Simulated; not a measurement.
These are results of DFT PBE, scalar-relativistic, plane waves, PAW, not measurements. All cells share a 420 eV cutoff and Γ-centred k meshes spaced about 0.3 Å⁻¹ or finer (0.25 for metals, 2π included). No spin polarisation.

These are static total energies at zero pressure.

Two forms of Li3Hf3Pb were relaxed alike.

A.

```cif
data_structure
_symmetry_space_group_name_H-M 'P6mm'
_symmetry_Int_Tables_number 183
_cell_length_a 5.0794
_cell_length_b 5.0794
_cell_length_c 6.1013
_cell_angle_alpha 90.000
_cell_angle_beta 90.000
_cell_angle_gamma 120.000
_cell_volume 136.32
loop_
_atom_site_label
_atom_site_type_symbol
_atom_site_symmetry_multiplicity
_atom_site_Wyckoff_symbol
_atom_site_fract_x
_atom_site_fract_y
_atom_site_fract_z
_atom_site_occupancy
Li1 Li 3 c 0.50000 0.00000 0.89249 1
Hf1 Hf 2 b 0.33333 0.66667 0.40622 1
Hf2 Hf 1 a 0.00000 0.00000 0.60593 1
Pb1 Pb 1 a 0.00000 0.00000 0.11652 1
```

B.

```cif
data_structure
_symmetry_space_group_name_H-M 'P-1'
_symmetry_Int_Tables_number 2
_cell_length_a 5.3912
_cell_length_b 5.3941
_cell_length_c 6.1335
_cell_angle_alpha 66.652
_cell_angle_beta 68.816
_cell_angle_gamma 60.189
_cell_volume 139.03
loop_
_atom_site_label
_atom_site_type_symbol
_atom_site_symmetry_multiplicity
_atom_site_Wyckoff_symbol
_atom_site_fract_x
_atom_site_fract_y
_atom_site_fract_z
_atom_site_occupancy
Li1 Li 1 g 0.00000 0.50000 0.50000 1
Li2 Li 1 h 0.50000 0.50000 0.50000 1
Li3 Li 1 b 0.00000 0.00000 0.50000 1
Hf1 Hf 2 i 0.81995 0.84254 0.01457 1
Hf2 Hf 1 e 0.50000 0.50000 0.00000 1
Pb1 Pb 1 f 0.50000 0.00000 0.50000 1
```

Question: Which would you expect to be lower, and how large is the difference?

Answer: A is lower, by 53 meV/atom. A has space group P6mm (No. 183), 19.5 Å³/atom and no gap on its mesh; B has space group P-1 (No. 2), 19.9 Å³/atom and no gap. Counting all near atoms (those within 1.25 times the shortest distance at each site; a plus sign parts nearer from farther groups; a slash parts the counts of unlike sites), A has Li 4+4, Hf 14/15, Pb 14 and B has Li 8/6+4, Hf 10/12, Pb 6+4. Even the lower one lies +0.11 eV/atom against the reference forms of the elements (uncorrected), so neither is stable at this level. Both come from trial cells of a structure search.

These runs have no spin–orbit coupling, which can matter for Hf and Pb. With atoms moved at random, B (by 21 meV/atom) fell into a lower structure and A came back.

Wall times, where recorded: PBE cell relaxation (2 runs, 7 atoms), 52 s to 6.1 min each on one thread; PBE phonon run, 5.3 min on 3 threads. They ran on Intel Xeon 6975P-C (Granite Rapids). Launch command of the longest: `dft run input.yaml --threads 1 --pin off --max-ram 2560MiB --backend cpu --events-out ev --progress --plain --runs-dir out`. Each time covers all that its run computed. The hosts were shared, so the times are rough. The program was a development build.
